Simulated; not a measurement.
Set up this calculation, as the native input.

```yaml
Task: single point
Functional: PBE
Potentials_or_basis: built-in PAW
Cutoff: "420 eV (not typed: the program's choice for these potentials)"
k_mesh: 10 × 10 × 9
Occupations: fermi-dirac, width 0.05 eV
Spin: collinear spin, ferromagnetic start
Starting_moments: "[3.5, 0.0] μB"
```

CoP:

```
Co P
1.0
     2.73911    0.00000    0.00000
     0.00000    2.73911    0.00000
     0.00000    0.00000    2.96042
Co P
1 1
Direct
  0.00000 0.00000 0.00000
  0.50000 0.50000 0.50000
```

The cell was built by a generator and needn't be a form met in nature.

These files were run (other wordings do the same):

input.yaml

```yaml
crystal:
  lattice:
    - [2.73911, 0.0, 0.0]
    - [0.0, 2.73911, 0.0]
    - [0.0, 0.0, 2.96042]
  atoms:
    - { symbol: Co, position: [0.0, 0.0, 0.0], spin: 3.5 }
    - { symbol: P, position: [0.5, 0.5, 0.5] }
hamiltonian:
  xc: pbe
  pseudopotentials: { kind: paw }
magnetization:
  spin_polarized: true
kpoints:
  mp_grid: { grid: [10, 10, 9] }
scf:
  occupations: { method: fermi_dirac, width: 0.05 }
output:
  forces: true
  stress: true
  eigenvalues: true
  write_density: true
  write_potential: true
  elf: true
  volumetric_format: npy
```

Potentials or basis: built-in PAW.

Launch:

```bash
$ dft run input.yaml --threads 2 --pin off --max-ram 5632MiB --backend cpu --events-out ev --progress --plain --runs-dir out
```

Results of the run:

```yaml
Pressure: 0.0 GPa
Band_gap_on_the_k_mesh: none (metal or under the smearing width)
Net_moment: 0.41 μB per cell
Absolute_moment: 0.46 μB per cell
Site_moments: Co +0.43; P +0.00 μB
```

Caveat: a cell with one magnetic atom can't hold antiferromagnetic order, which such compounds often take.

It took 2.8 s on 2 threads of Intel(R) Xeon(R) 6975P-C (Granite Rapids) (shared host), peak memory 0.42 GiB.
